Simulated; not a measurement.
A trial cell of TaNO, before relaxation:

Space group Cm (No. 8). a = 4.686 Å, b = 4.414 Å, c = 3.172 Å, α = 90.00°, β = 94.42°, γ = 90.00°
```tsv
atom	site	symmetry	x	y	z
Ta	2a	m	0.0000	0.0000	0.0000
N	2a	m	0.5740	0.0000	0.3650
O	2a	m	0.4170	0.0000	0.5440
```

These are results of DFT PBE, scalar-relativistic, plane waves, PAW, not measurements. Cutoff 420 eV, Gaussian smearing, Γ-centred meshes. Cell and atoms relax first on a coarse mesh and then on a converged one. In between, the cell is made exact in the group found at 0.06 Å. The steps can't lower the symmetry of their start. No spin polarisation in the relaxation; trial moments died out in a coarse test.

A guess keeps its type if space group and coordination stay and the shape of the cell changes little (axis ratios within about 15 %, angles within 6°); the volume may change.

Q: Does it keep its structure type, or change into something else?

A: It doesn't keep its type. The symmetry stays Cm (No. 8). The volume per atom grows by 46.9 %, from 10.9 to 16.0 Å³. The shortest distance goes from 0.96 Å (N–O) to 2.02 Å (Ta–N). Counting neighbours within 15 % of an atom's shortest distance, the start has N 1, O 1, Ta 8 and the end N 3, O 3, Ta 6. In detail, at the end around Ta lie 3 N at 2.02 Å, 3 O at 2.12 Å and 6 Ta at 3.12 Å; around N lie 3 Ta at 2.02 Å; O is surrounded by 3 Ta at 2.12 Å.

```
CELL_PARAMETERS angstrom
2.70398 -1.56134 0.00000
2.70398 1.56134 0.00000
-0.15703 0.00000 5.69224
ATOMIC_POSITIONS crystal
Ta 0.99734 0.99734 0.98140
N 0.66863 0.66863 0.14100
O 0.32503 0.32503 0.78660
```

The last run used an 8×8×4 mesh (in the run's order of axes) for its 3-atom cell and Gaussian smearing of 0.02 eV. No dispersion correction is applied, so the spacing and binding between layers, chains or molecules are poorly described. Spin–orbit coupling, which can matter for Ta, is left out. A structure relaxed within its symmetry needn't be a true minimum.

Wall-clock times with 3 atoms in the input, where recorded: PBE single point (2 runs), 5.5 to 16 s each; PBE cell relaxation (2 runs), 99 s to 2.7 min each. They ran on one thread of Intel Xeon at 2.7 GHz. Launch command: `dft run input.yaml --threads 1 --pin off --max-ram 2560MiB --backend cpu --events-out ev --progress --plain --runs-dir out`. Each time covers all that its run computed. The hosts were shared, and the program was a development build.
